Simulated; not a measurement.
# Li₃Hg — core-electron binding energies

Cell: a structure deposited in the COD, ions relaxed with PBE at fixed cell, repeated to a supercell; a hole's nearest image is 6.6 Å away.

```cif
data_Li3Hg
_symmetry_space_group_name_H-M 'Fm-3m'
_symmetry_Int_Tables_number 225
_cell_length_a 6.5610
_cell_length_b 6.5610
_cell_length_c 6.5610
_cell_angle_alpha 90.000
_cell_angle_beta 90.000
_cell_angle_gamma 90.000
loop_
_atom_site_label
_atom_site_type_symbol
_atom_site_symmetry_multiplicity
_atom_site_Wyckoff_symbol
_atom_site_fract_x
_atom_site_fract_y
_atom_site_fract_z
Li1 Li 8 c 0.2500 0.2500 0.2500
Li9 Li 4 b 0.5000 0.5000 0.5000
Hg13 Hg 4 a 0.0000 0.0000 0.0000
```

One atom of each set is listed.

The numbers come from a DFT calculation (PBE, plane waves and PAW, scalar-relativistic, 420 eV cutoff, Γ-centred 4×4×4 k-points, Fermi–Dirac smearing 0.05 eV).

Each value is a total-energy difference between the cell with one core hole and the ground state (ΔSCF), counted from the Fermi energy. 

(1) Give the Hg 4f lines of each distinct site.

Absolute PBE values can be off by an eV or more, and the 3d and 4f lines of heavy atoms by several eV. Multiplets, satellites and widths aren't calculated.

The run took 53 s of wall time (53 s of CPU time) and 0.76 GiB at its peak, on 1 thread of Arm Neoverse V1 (aarch64; 8 cores open to the job, memory cap 2.5 GiB, no GPU), a shared host with a load of 0.4 a core.

## Answers

(1) 

```csv
line,atom,first shell,E_B (eV),j = l + ½ / j = l − ½ (eV)
Hg 4f,13,14 Li at 2.84–3.28 Å,100.5,98.8 / 102.8
```

For p, d and f shells E_B is the weighted mean of the two lines, whose splitting comes from the free atom's Dirac orbitals.
